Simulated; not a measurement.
# YCu (Immm): notebook

Runs on YCu. Level: PBE. Tasks: single point.

Program: an electronic-structure code. These are calculated values, not measurements. Logs are shortened: lines on timing, memory, paths and dates and some standing lists are left out, and cuts for length are marked.

## 1. The cell of the first run

Symmetry: Immm, No. 71, orthorhombic system. The conventional cell has a = 4.029 Å, b = 4.111 Å, c = 5.756 Å, α = 90.00°, β = 90.00°, γ = 90.00°. Y (site symmetry mmm) has 6 Cu at 2.88 Å as nearest neighbours. Cu (site symmetry mmm) is surrounded by 6 Y at 2.88 Å.

The cell was built by a generator and needn't be a form met in nature.

## 2. Single point, PBE (strained by +2 %)

input.yaml

```yaml
crystal:
  lattice:
    - [0.02878, 2.878, 2.878]
    - [2.878, 0.02878, 2.878]
    - [2.90678, 2.90678, 0.0]
  atoms:
    - { symbol: "Y", position: [0.5, 0.5, 0.5] }
    - { symbol: Cu, position: [0.0, 0.0, 0.0] }
hamiltonian:
  xc: pbe
  pseudopotentials: { kind: paw }
kpoints:
  mp_grid: { grid: [8, 8, 8] }
scf:
  occupations: { method: fermi_dirac, width: 0.05 }
output:
  forces: true
  stress: true
  eigenvalues: true
```

Potentials or basis: built-in PAW.

On the command line:

```console
dft run input.yaml --threads 2 --pin off --max-ram 5632MiB --backend cpu --events-out ev --progress --plain --runs-dir out
```

What it wrote:

```text
Warning: RAYON_NUM_THREADS=2 ignored (pool sized by the plan → 2); use --threads N
Engine: dft, aarch64-unknown-linux-gnu
Pseudopotentials: kind: paw
Pseudopotential: Y, paw, valence charge 11, recommended cutoff 420 eV (normal), Y.paw
Pseudopotential: Cu, paw, valence charge 19, recommended cutoff 420 eV (normal), Cu.paw
Functional definition: PBE
  parameter kappa = 0.804
  parameter beta = 0.06672455060314922
  exchange = pbe_x(kappa = kappa, mu = beta*pi^2/3)
  correlation = pbe_c(beta = beta)
Crystal: 2 atoms, lattice volume = 47.672 Å³
Basis set: ecut = 420 eV, 941 PW (Γ), exchange–correlation on 60×60×60 points (8 copies of the dense FFT grid, shifted against one another)
Bands: 19, of which v1, the nominal top of the filled ones, is band 15 counted from 1 (14 counted from 0)
Symmetry: 8 space group operations
Space group: Immm (ITA 71), of the structure as read, at distance tolerance 3.6e-5 Å
k-points: 95 of 512
Non-local potential: Y, projectors of the file, l = 0: 3, l = 1: 2, l = 2: 2, l = 3: 1
Non-local potential: Cu, projectors of the file, l = 0: 3, l = 1: 2, l = 2: 3, l = 3: 1
PAW form: soft (Blöchl's): semilocal exchange-correlation on the pseudo side does not see the compensation charge
PAW one-centre angular grid: Y, 590 points (default); XC on 64 Gauss nodes
PAW one-centre angular grid: Cu, 590 points (default); XC on 64 Gauss nodes
Initial density: superposition of atomic densities (neutral atoms: chi_scale 0, normalization atom), corrected by the library's trained network
Initial wavefunctions: pseudopotential atomic-orbital guess
Functional: x = pbe(κ = 0.804, μ = 0.2195149727645171), c = pbe(β = 0.06672455060314922)
SCF iter   1: F=—  HF=-10473.925177 eV  |F-HF|=—  |Δ(HF+E_count)|=         —  Δρ=1.91e-3  dr2=2.19e-3  ethr=1.77e-3  ⟨swp⟩=5.8  Hψ=7720  notcnv=0
preconditioner: auto → Kerker (q_TF=auto, 2.526 Å⁻¹)  [metal: Δε(μ)=0.011 eV  Ē_g=11.048 eV  σ=0.050 eV  W_gap=0.05  n_scr=14 (ndim 8)  ℏωp=24.1 eV  f_vac=0.000  D(μ)=2.57/eV (n_scr^D=26)]
SCF iter   2: F=—  HF=-10473.925968 eV  |F-HF|=—  |Δ(HF+E_count)|=   7.90e-4  Δρ=1.22e-3  dr2=1.10e-3  ethr=7.30e-6  ⟨swp⟩=2.1  Hψ=3510  notcnv=0
SCF iter   3: F=—  HF=-10473.925870 eV  |F-HF|=—  |Δ(HF+E_count)|=   9.83e-5  Δρ=8.69e-4  dr2=2.49e-4  ethr=3.66e-6  ⟨swp⟩=2.1  Hψ=2465  notcnv=0
SCF iter   4: F=—  HF=-10473.925798 eV  |F-HF|=—  |Δ(HF+E_count)|=   7.14e-5  Δρ=1.77e-4  dr2=1.07e-5  ethr=8.32e-7  ⟨swp⟩=2.0  Hψ=2453  notcnv=0
SCF iter   5: F=—  HF=-10473.925806 eV  |F-HF|=—  |Δ(HF+E_count)|=   8.04e-6  Δρ=5.24e-5  dr2=1.29e-6  ethr=3.56e-8  ⟨swp⟩=2.1  Hψ=3107  notcnv=0
SCF iter   6: F=—  HF=-10473.925806 eV  |F-HF|=—  |Δ(HF+E_count)|=   2.18e-7  Δρ=2.45e-5  dr2=2.32e-7  ethr=4.30e-9  ⟨swp⟩=2.0  Hψ=2420  notcnv=0
SCF iter   7: F=-10473.925806 eV  HF=-10473.925806 eV  |F-HF|=1.87e-8  |Δ(HF+E_count)|=   2.71e-8  Δρ=6.55e-6  dr2=2.70e-8  ethr=3.33e-10  ⟨swp⟩=4.5  Hψ=6675  notcnv=0
SCF 1 converged in 7 iterations: F = -10473.925806 eV  dr2 = 2.70e-8
SCF converged after 7 iterations
Free energy (F): -10473.925806 eV
Harris-Foulkes:  -10473.925806 eV  (|F-HF|=1.87e-8)
Internal energy: -10473.905967 eV  (E = F + TS)
E sigma→0 (E₀):  -10473.915887 eV
Entropy (-TS):   -0.019839 eV (-9.920 meV/atom)
Fermi energy:    10.456701 eV
--- Per-component energies (eV) ---
  E_band       = -598.617616
  E_kinetic    = 604.005679
  E_local      = -6039.627437  (includes V_loc(G=0)·N_el)
  E_nonlocal   = 436.210208
  E_hartree    = 2607.870165
  E_xc         = -262.030943
  E_vxc        = -313.388757  (∫ρ·V_xc dr)
  E_paw        = -4486.170992  (= ΣΔE_a)
  E_vpaw       = -501.571934  (= ΣTr[D̂ρ^β])
  E_aug_tail   = 0.000287  (compensation charges beyond the density's cutoff)
  E_ewald      = -3334.162935
  E_smearing   = -0.019839  (= −TS)
  E_closure    = 0.000000  (closes the sum)
  Σ components = -10473.925806   (vs F -10473.925806, Δ=0.00e0)
--- Forces (eV/Å), atoms counted from 1 ---
  atom   1  Y      0.00000000     0.00000000     0.00000000
  atom   2  Cu     0.00000000     0.00000000     0.00000000
  max |Σ_I F_I| component: 3.35e-30 eV/Å
--- Stress (GPa, compression-positive) ---
        0.010753      -0.110445       0.000000
       -0.110445       0.010753       0.000000
        0.000000       0.000000       0.012835
  P = ⅓ Tr σ = 0.0114 GPa (0.114 kbar)
--- Band table (eV; the first three rows and the last of 95) ---
  k-point 0: bands = ["-102.5343", "-59.9040", "-59.9003", "-59.8967", "-32.4667", "-12.3761", "-12.3718", "-12.3672", "4.4230", "6.9496", "6.9507", "7.0670", "7.0863", "7.1054", "12.4261", "12.4812", "12.5497", "13.7609", "13.7616"]
  k-point 1: bands = ["-102.5343", "-59.9040", "-59.9003", "-59.8967", "-32.4649", "-12.4009", "-12.3769", "-12.3713", "4.6860", "6.9978", "6.9995", "7.0761", "7.1229", "7.1461", "11.9743", "12.3995", "12.5042", "13.3304", "13.3478"]
  k-point 2: bands = ["-102.5343", "-59.9040", "-59.9003", "-59.8967", "-32.4605", "-12.4632", "-12.3860", "-12.3813", "5.4317", "7.0999", "7.1227", "7.1253", "7.2273", "7.2487", "10.8659", "11.7757", "11.8850", "13.3202", "13.3745"]
  k-point 94: bands = ["-102.5343", "-59.9040", "-59.9005", "-59.8968", "-32.4502", "-12.5309", "-12.4412", "-12.4285", "6.7113", "6.7885", "7.1126", "7.3392", "7.4869", "7.4940", "10.0514", "11.1155", "13.6450", "13.9623", "14.5120"]
```

Wall time 2.1 s (2 threads of Arm Neoverse V2, shared host); peak memory 0.37 GiB.

Results:

```
Free energy            : -10473.9258 eV
Pressure               : 0.0 GPa
Band gap on the k mesh : none (metal or under the smearing width)
```

Stress tensor (GPa, compression positive):
```
 0.01 -0.11  0.00
-0.11  0.01  0.00
 0.00  0.00  0.01
```

## 3. Single point, PBE (strained by +4 %)

Edit input.yaml of step 2 so:

```diff
@@ -2,5 +2,5 @@
   lattice:
-    - [0.02878, 2.878, 2.878]
-    - [2.878, 0.02878, 2.878]
-    - [2.90678, 2.90678, 0.0]
+    - [0.05756, 2.878, 2.878]
+    - [2.878, 0.05756, 2.878]
+    - [2.93556, 2.93556, 0.0]
   atoms:
```

Potentials or basis: built-in PAW.

On the command line:

```console
dft run input.yaml --threads 2 --pin off --max-ram 5632MiB --backend cpu --events-out ev --progress --plain --runs-dir out
```

Wall time 2 s (2 threads of Arm Neoverse V2, shared host); peak memory 0.37 GiB.

Results (log left out):

| Item | Value |
| --- | --- |
| Free energy | -10473.9248 eV |
| Pressure | 0.0 GPa |
| Band gap on the k mesh | none (metal or under the smearing width) |

Stress tensor (GPa, compression positive):
```
 0.02 -0.23  0.00
-0.23  0.02  0.00
 0.00  0.00  0.02
```

Levels at points of the mesh, in eV from the Fermi level:
| k point | band 11 | band 12 | band 13 | band 14 | band 15 | band 16 | band 17 | band 18 | band 19 |
| --- | --- | --- | --- | --- | --- | --- | --- | --- | --- |
| (0.00, 0.00, 0.00) | -3.50 | -3.41 | -3.37 | -3.33 | 1.91 | 2.01 | 2.16 | 3.31 | 3.31 |
| (0.00, 0.00, -0.50) | -3.15 | -3.05 | -3.02 | -2.63 | -2.19 | 0.33 | 0.56 | 3.43 | 3.65 |
| (0.00, -0.50, 0.00) | -3.16 | -3.03 | -3.01 | -2.54 | -2.02 | 0.19 | 0.42 | 3.54 | 3.69 |
| (0.00, -0.50, -0.50) | -3.35 | -3.14 | -2.97 | -2.94 | -0.40 | 0.66 | 3.34 | 3.35 | 4.00 |
| (-0.50, -0.50, 0.00) | -3.34 | -3.12 | -2.97 | -2.96 | -0.41 | 0.65 | 3.03 | 3.67 | 4.06 |
